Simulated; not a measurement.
The calculation used DFT PBE, scalar-relativistic, plane waves, PAW. All cells share a 420 eV cutoff and Γ-centred k meshes spaced at most about 0.3 Å⁻¹ (about 0.25 or finer for metals, 2π included). No spin polarisation.

Temperature and zero-point effects are left out.

Two relaxed structures of Zr2Cl:

A.

```
CELL_PARAMETERS angstrom
3.28866 0.00000 0.00000
-1.64433 2.84807 0.00000
0.00000 0.00000 13.08834
ATOMIC_POSITIONS crystal
Zr 0.33333 0.66667 0.59496
Zr 0.66667 0.33333 0.09496
Zr 0.33333 0.66667 0.90504
Zr 0.66667 0.33333 0.40504
Cl 0.33333 0.66667 0.25000
Cl 0.66667 0.33333 0.75000
```

B.

```
CELL_PARAMETERS angstrom
3.34057 0.00000 0.00000
-1.67028 2.89302 0.00000
0.00000 0.00000 15.21162
ATOMIC_POSITIONS crystal
Zr 0.00000 0.00000 0.75236
Zr 0.00000 0.00000 0.24764
Zr 0.33333 0.66667 0.08431
Zr 0.66667 0.33333 0.91569
Cl 0.33333 0.66667 0.63540
Cl 0.66667 0.33333 0.36460
```

Question: Which form is favoured at zero pressure, and by what margin per atom?

Answer: B is lower, by 202 meV/atom. A has the anti-2H molybdenite type, space group P6_3/mmc (No. 194), 20.4 Å³/atom and no gap on its mesh; B has space group P-3m1 (No. 164), 24.5 Å³/atom and no gap. Counting Cl atoms around Zr (those within 1.25 times the shortest such distance or 1.15 times the sum of covalent radii, 1.27 where that leaves under three; a plus sign parts nearer from farther groups; the shortest distance is added where it exceeds 1.18 times the sum of covalent radii; a slash parts the counts of unlike sites), A has Zr 3 and B has Zr 3/3+3 from 4.7 Å. Both come from invented guesses.

Cells relaxed within their symmetry can be saddle points.
